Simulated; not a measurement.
**Phases of InP at 0.0037 GPa**

Structure types of InP are relaxed in primitive cells with their symmetry kept at 0.0037 GPa, on PAW files; LAPW relaxes the small cells further and takes the PAW cell for the others (marked *). The enthalpy is E + pV at zero temperature, without zero-point motion. Only the types listed were tried, and differences under about 5 meV/atom are mesh noise. The real phase may be another.

All numbers are PBE results (scalar-relativistic) from the program, with Fermi–Dirac smearing of 0.1 eV, no spin polarisation. Methods: LAPW: all electrons, basis error target 0.5 meV/atom; PAW: frozen-core files, cutoff 420 eV.

k meshes: rocksalt 13×13×13, CsCl 13×13×13, zincblende 11×11×11, wurtzite 9×9×5, NiAs 9×9×5.

Task: Which type is lowest in enthalpy, and by how much?

Result: zincblende, 6 meV/atom below wurtzite. The whole table:

| start type | ends as | a, b, c (Å) | V (Å³/atom) | H − H(lowest), LAPW (meV/atom) | same, PAW |
| --- | --- | --- | --- | --- | --- |
| rocksalt | rocksalt, Fm-3m | 5.541, 5.541, 5.541 | 21.27 | 245.0 | 245.2 |
| CsCl | CsCl, Pm-3m | 3.449, 3.449, 3.449 | 20.52 | 603.0 | 603.4 |
| zincblende | zincblende, F-43m | 5.960, 5.960, 5.960 | 26.47 | 0.0 | 0.0 |
| wurtzite* | wurtzite, P6_3mc | 4.207, 4.207, 6.903 | 26.45 | 5.7 | 5.7 |
| NiAs* | NiAs, P6_3/mmc | 3.874, 3.874, 6.649 | 21.60 | 301.4 | 301.7 |

Timing: 10 timed runs behind this (inputs of 2 to 4 atoms) took 7.3 to 76 s of wall time each (median 26 s), on one thread of Arm Neoverse V1. Launch command: `dft run input.yaml --threads 1 --pin off --max-ram 3584MiB --backend cpu --events-out ev --progress --plain --runs-dir out`. The hosts were shared, and the program was a development build.
